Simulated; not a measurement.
# NiHO2: two electronic states of one cell

Aim: solve NiHO2 (a borrowed structure type, volume estimated) from each of its saved states, at one geometry and mesh, and see which is lowest and how they differ.

All numbers below are computed with an electronic-structure code (DFT, r2SCAN, plane waves, PAW).

## (1) The structure

It takes space group R3m (No. 160, trigonal). The conventional cell has a = 2.937 Å, b = 2.937 Å, c = 13.263 Å, α = 90.00°, β = 90.00°, γ = 120.00°. Ni (site symmetry 3m) is surrounded by 6 O at 1.91 to 1.97 Å. O (site symmetry 3m) has 1 H at 1.50 Å and 3 Ni at 1.91 Å as nearest neighbours. O (site symmetry 3m) has 1 H at 1.03 Å as nearest neighbours. H (site symmetry 3m) has 1 O at 1.03 Å as nearest neighbours.

Its coordinates follow in the input file.

The states: A, Ni1 up, Ni2 down (collinear spin); B, Ni1 up, Ni2 up (collinear spin). Each run reads its own saved solution as saved_state.

## (2) Run from state A

The input, input.yaml:

```yaml
crystal:
  lattice:
    - [1.46849405, 2.54350956, 0.0]
    - [-1.46849305, 0.84784018, 4.42105588]
    - [2.9369871, -1.69566938, 4.42105588]
  atoms:
    - { symbol: Ni, position: [0.0, 0.0, 0.0], spin: 2.0 }
    - { symbol: Ni, position: [0.5, 0.5, 0.5], spin: -2.0 }
    - { symbol: O, position: [0.0, 0.2, 0.6] }
    - { symbol: O, position: [0.5, 0.7, 0.1] }
    - { symbol: O, position: [0.0, 0.8182, 0.4091] }
    - { symbol: O, position: [0.5, 0.3182, 0.9091] }
    - { symbol: H, position: [0.0, 0.9736, 0.4868] }
    - { symbol: H, position: [0.5, 0.4736, 0.9868] }
kpoints:
  mp_grid: { grid: [6, 5, 4], shift: [0.5, 0.5, 0.0] }
magnetization:
  spin_polarized: true
scf:
  occupations: { method: fermi_dirac }
  lower_state_search: "off"
  max_iter: 200
hamiltonian:
  pseudopotentials: { kind: paw }
  xc: r2scan
basis:
  ecutwfc: 500
  fft_grid_basis: typed
output:
  forces: true
  stress: true
  eigenvalues: true
  bader: true
  populations: true
  elf: true
  write_potential: true
  volumetric_format: npy
  dos:
    e_range: [-12, 8]
    de: 0.05
    projected: { site_lists: { H: [H], Ni: [Ni], O: [O] } }
checkpoint:
  read: saved_state
```

## (4) State B: the run

Changes to input.yaml since step 2:

```diff
@@ -6,4 +6,4 @@
   atoms:
-    - { symbol: Ni, position: [0.0, 0.0, 0.0], spin: 2.0 }
-    - { symbol: Ni, position: [0.5, 0.5, 0.5], spin: -2.0 }
+    - { symbol: Ni, position: [0.0, 0.0, 0.0] }
+    - { symbol: Ni, position: [0.5, 0.5, 0.5] }
     - { symbol: O, position: [0.0, 0.2, 0.6] }
```

(Steps that only read results are left out.)

Before running it: what results should come out? Wanted: for each run, free energy; largest site moment; size of the net moment; gap; pressure; largest force.

As calculated:

```tsv
state	free energy (meV/atom)	largest site moment (μB)	size of the net moment (μB/cell)	gap (eV)	pressure (GPa)	largest force (eV/Å)	SCF cycles
A	17.9	0.98	0.00	metal	0.2	0.77	14
B	0.0	0.96	2.00	half-metal	0.1	0.69	11
```

What this shows: State B wins by 17.9 meV per atom over A. They differ in kind: A is a metal, B is a half-metal. Every run converged, so convergence alone does not show that a state is the lowest.

Caveats: a 3d oxide or halide that comes out metallic without a U or exact exchange, which may be an insulator in nature; the k mesh is coarse for a cell without a gap.

Cost: of two timed runs behind this (inputs of 8 atoms), the shorter took 2.4 min of wall time and the longer 2.6 min, on one thread (processor not recorded). The program was a development build.
